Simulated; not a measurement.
A plane-wave DFT run (scalar-relativistic PAW potentials unless the input names others): input and command.

```yaml
crystal:
  lattice:
    - [5.4485373328, 0.0, 0.0]
    - [-2.7242686664, 4.7185717437, 0.0]
    - [0.0, 0.0, 5.4541884693]
  atoms:
    - { symbol: Ga, position: [0.3952480486, 0.0, 0.25] }
    - { symbol: Ga, position: [0.3952480486, 0.3952480486, 0.75] }
    - { symbol: Ga, position: [0.0, 0.3952480486, 0.25] }
    - { symbol: Ga, position: [0.6047519514, 0.0, 0.75] }
    - { symbol: Ga, position: [0.6047519514, 0.6047519514, 0.25] }
    - { symbol: Ga, position: [0.0, 0.6047519514, 0.75] }
    - { symbol: F, position: [0.0, 0.0, 0.0] }
    - { symbol: F, position: [0.0, 0.0, 0.5] }
kpoints:
  mp_grid: { grid: [6, 6, 4] }
hamiltonian:
  xc: rpbe
scf:
  occupations: { method: gaussian, width: 0.1 }
output:
  forces: true
  eigenvalues: true
  stress: true
```

```bash
dft run input.yaml --threads 1 --pin off --max-ram 2560MiB --backend cpu --events-out ev --progress --plain --runs-dir out
```

Abridged log:
```
Pseudopotentials: kind: paw
Pseudopotential: Ga, paw, valence charge 13, recommended cutoff 420 eV (normal)
Pseudopotential: F, paw, valence charge 7, recommended cutoff 420 eV (normal)
Functional definition: RPBE
Crystal: 8 atoms, lattice volume = 140.223 Å³
Basis set: ecut = 420 eV, 2737 PW (Γ), exchange–correlation on 80×80×80 points (8 copies of the dense FFT grid, shifted against one another)
Bands: 56, of which v1, the nominal top of the filled ones, is band 46 counted from 1 (45 counted from 0)
Symmetry: 24 space group operations
Space group: P63/mcm (ITA 193), of the structure as read, at distance tolerance 5.2e-5 Å
k-points: 21 of 144
Initial density: superposition of atomic densities (neutral atoms: chi_scale 0, normalization atom), corrected by the library's trained network
Initial wavefunctions: pseudopotential atomic-orbital guess
Functional: x = rpbe, c = pbe(β = 0.06672455)
SCF iter   1: F=—  HF=-24351.223459 eV  |F-HF|=—  |Δ(HF+E_count)|=         —  Δρ=5.01e-3  dr2=5.13e-2  ethr=1.77e-3  ⟨swp⟩=5.9  Hψ=4270  notcnv=0  defer=2
SCF iter   2: F=—  HF=-24351.215748 eV  |F-HF|=—  |Δ(HF+E_count)|=   7.71e-3  Δρ=2.59e-3  dr2=2.23e-2  ethr=5.58e-5  ⟨swp⟩=2.0  Hψ=2238  notcnv=0  defer=3
SCF iter   3: F=—  HF=-24351.212327 eV  |F-HF|=—  |Δ(HF+E_count)|=   3.42e-3  Δρ=1.53e-3  dr2=8.58e-3  ethr=2.42e-5  ⟨swp⟩=2.4  Hψ=2050  notcnv=0  defer=3
SCF iter   4: F=—  HF=-24351.210152 eV  |F-HF|=—  |Δ(HF+E_count)|=   2.17e-3  Δρ=6.75e-4  dr2=8.41e-4  ethr=9.33e-6  ⟨swp⟩=3.0  Hψ=2060  notcnv=0  defer=3
SCF iter   5: F=—  HF=-24351.210091 eV  |F-HF|=—  |Δ(HF+E_count)|=   6.16e-5  Δρ=2.57e-4  dr2=9.00e-5  ethr=9.14e-7  ⟨swp⟩=2.0  Hψ=2067  notcnv=0  defer=3
SCF iter   6: F=—  HF=-24351.209989 eV  |F-HF|=—  |Δ(HF+E_count)|=   1.02e-4  Δρ=1.49e-4  dr2=1.92e-5  ethr=9.79e-8  ⟨swp⟩=2.0  Hψ=2060  notcnv=0  defer=3
SCF iter   7: F=—  HF=-24351.209989 eV  |F-HF|=—  |Δ(HF+E_count)|=   4.56e-7  Δρ=4.44e-5  dr2=2.17e-6  ethr=2.09e-8  ⟨swp⟩=2.0  Hψ=2022  notcnv=0  defer=3
SCF iter   8: F=—  HF=-24351.209990 eV  |F-HF|=—  |Δ(HF+E_count)|=   4.89e-7  Δρ=9.36e-6  dr2=1.17e-7  ethr=2.36e-9  ⟨swp⟩=2.1  Hψ=2045  notcnv=0  defer=3
SCF iter   9: F=-24351.209990 eV  HF=-24351.209990 eV  |F-HF|=2.55e-9  |Δ(HF+E_count)|=   5.31e-8  Δρ=1.65e-6  dr2=4.30e-9  ethr=1.09e-10  ⟨swp⟩=8.3  Hψ=4726  notcnv=0
SCF 1 converged in 9 iterations: F = -24351.209990 eV  dr2 = 4.30e-9
SCF converged after 9 iterations
Free energy (F): -24351.209990 eV
Harris-Foulkes:  -24351.209990 eV  (|F-HF|=2.55e-9)
Internal energy: -24351.182561 eV  (E = F + TS)
E sigma→0 (E₀):  -24351.196276 eV
Entropy (-TS):   -0.027429 eV (-3.429 meV/atom)
Fermi energy:    8.500414 eV
--- Forces (eV/Å), atoms counted from 1 ---
  atom   1  Ga     0.05986091     0.00000000     0.00000000
  atom   2  Ga     0.02993046     0.05184107     0.00000000
  atom   3  Ga    -0.02993046     0.05184107     0.00000000
  atom   4  Ga    -0.05986091     0.00000000     0.00000000
  atom   5  Ga    -0.02993046    -0.05184107     0.00000000
  atom   6  Ga     0.02993046    -0.05184107     0.00000000
  atom   7  F      0.00000000     0.00000000     0.00000000
  atom   8  F      0.00000000     0.00000000     0.00000000
--- Stress (GPa, compression-positive) ---
        1.734929       0.000000       0.000000
        0.000000       1.734929       0.000000
        0.000000       0.000000       2.965059
  P = ⅓ Tr σ = 2.1450 GPa (21.450 kbar)
```

Apart from outputs, empty bands and the relaxation, which only the reference makes, the input differs from a reference run on usual settings in kpoints.mp_grid.grid: [12, 12, 8] → [6, 6, 4]; hamiltonian.xc: "pbe" → "rpbe"; basis.ecutwfc: 420 → not typed. The reference, at the same geometry, ended its own course with pressure 0.01 GPa, largest force 0.000 eV/Å, no gap on the mesh. This run converged in 9 SCF iterations with a total energy on another zero, pressure 2.14 GPa, largest force 0.060 eV/Å, no gap on the mesh. Its k mesh is looser than usual. The Hamiltonian differs as well, so the change in the result can't be put down to that alone.

It took 15 s on 1 thread of Intel(R) Xeon(R) Platinum 8259CL CPU @ 2.50GHz (Skylake/Cascade Lake) (shared host), peak memory 0.49 GiB.